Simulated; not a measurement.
Level of theory: DFT PBE, scalar-relativistic, plane waves, PAW. All cells share a 420 eV cutoff and Γ-centred k meshes spaced at most about 0.3 Å⁻¹ (about 0.25 or finer for metals, 2π included). No spin polarisation in the final relaxations.

These are static total energies at zero pressure.

Two forms of In5GaN6 were relaxed alike.

A.

```xyz
12
Lattice="3.2942 0.0000 0.0000 0.0000 3.2942 0.0000 0.0000 0.0000 13.8967" Properties=species:S:1:pos:R:3 pbc="T T T"
In    0.0000    0.0000   11.6978
In    0.0000    0.0000    2.1988
In    1.6471    1.6471    4.5682
In    0.0000    0.0000    6.9483
In    1.6471    1.6471    9.3285
Ga    1.6471    1.6471    0.0000
N     0.0000    0.0000    9.3191
N     1.6471    1.6471   11.7480
N     0.0000    0.0000    0.0000
N     1.6471    1.6471    2.1487
N     0.0000    0.0000    4.5776
N     1.6471    1.6471    6.9483
```

B.

```xyz
12
Lattice="3.5033 0.0000 0.0000 0.0000 3.5033 0.0000 0.0000 0.0000 14.9582" Properties=species:S:1:pos:R:3 pbc="T T T"
In    1.7516    1.7516    2.3132
In    0.0000    0.0000    4.8957
In    1.7516    1.7516    7.4791
In    0.0000    0.0000   10.0625
In    1.7516    1.7516   12.6450
Ga    0.0000    0.0000    0.0000
N     1.7516    0.0000    3.6043
N     0.0000    1.7516    6.1874
N     1.7516    0.0000    8.7708
N     0.0000    1.7516   11.3539
N     1.7516    0.0000   13.9418
N     0.0000    1.7516    1.0164
```

Question: Which form is favoured at zero pressure, and by what margin per atom?

Answer: B is lower, by 264 meV/atom. A has In and Ga ordered on rock salt sites, space group P4/mmm (No. 123), 12.6 Å³/atom and no gap on its mesh; B has In and Ga ordered on zinc blende sites, space group P-4m2 (No. 115), 15.3 Å³/atom and no gap. Counting N atoms around Ga and In (those within 1.25 times the shortest such distance or 1.15 times the sum of covalent radii), A has In 6, Ga 6 and B has In 4, Ga 4. The lower one is the more open, so pressure narrows the difference. Even the lower one lies +0.06 eV/atom against the reference forms of the elements (uncorrected), a margin that errors in the energy of the gaseous reference can exceed. Both come from invented guesses.

The zero gap of P4/mmm, P-4m2 may come from the functional, which often closes small gaps. Cells relaxed within their symmetry can be saddle points.

Time and hardware: of two of the runs behind this (PBE cell relaxation; inputs of 12 atoms), the shorter needed 5.4 min of wall time and the longer 9.2 min, on one thread of Intel Xeon at 2.5 GHz (Skylake/Cascade Lake). Launch command: `dft run input.yaml --threads 1 --pin off --max-ram 2560MiB --backend cpu --events-out ev --progress --plain --runs-dir out`. The hosts were shared with other jobs. The program was a development build.
